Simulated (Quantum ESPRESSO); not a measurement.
TiCl2 in Quantum ESPRESSO: the effect of magnetic state

The system is TiCl2.

```xyz
3
Lattice="1.9615 1.1325 5.9303 -1.9615 1.1325 5.9303 0.0000 -2.2649 5.9303" Properties=species:S:1:pos:R:3 pbc="T T T"
Ti    0.0000    0.0000    0.0000
Cl    0.0000    0.0000    4.4833
Cl    0.0000    0.0000   13.3076
```

The cell was built by a generator and needn't be a form met in nature.

Alike in all runs:

```yaml
Program: Quantum ESPRESSO 7.5
Task: single point
Functional: PBE
Potentials_or_basis: GBRV 1.5 PBE
Cutoff: 612 eV
Density_cutoff: 4898 eV
k_mesh: 6 × 6 × 6
Occupations: gaussian, width 0.05 eV
Hubbard_terms: Ti d U = 4 eV
```

| magnetic state | spin | starting moments | fixed moment | pressure (GPa) | largest force (eV/Å) |
| --- | --- | --- | --- | --- | --- |
| nm | no spin polarisation | - | - | -5.8 | 0.77 |
| nm_spin | collinear spin, zero start | [0.0, 0.0, 0.0] μB | 0 μB | -5.8 | 0.77 |
| fm | collinear spin, ferromagnetic start | [2.0, 0.0, 0.0] μB | - | ? | ? |

Q: What does the run with magnetic state fm give?

A: Pressure -2.4 GPa; largest force 0.59 eV/Å.

Caveats: U without spin polarisation on a metal has little footing (some runs); the total moment is fixed, so each spin has its own Fermi level (some runs).

Run times: 3 timed runs behind this (PBE+U single point; inputs of 3 atoms) took 46 s to 1.7 min of wall time each, on 2 MPI ranks of Arm Neoverse V2. Launch command of the longest: `OMP_NUM_THREADS=1 mpirun -n 2 pw.x -nk 2 -in pw.in > pw.out`. The hosts were shared, so the times are rough.
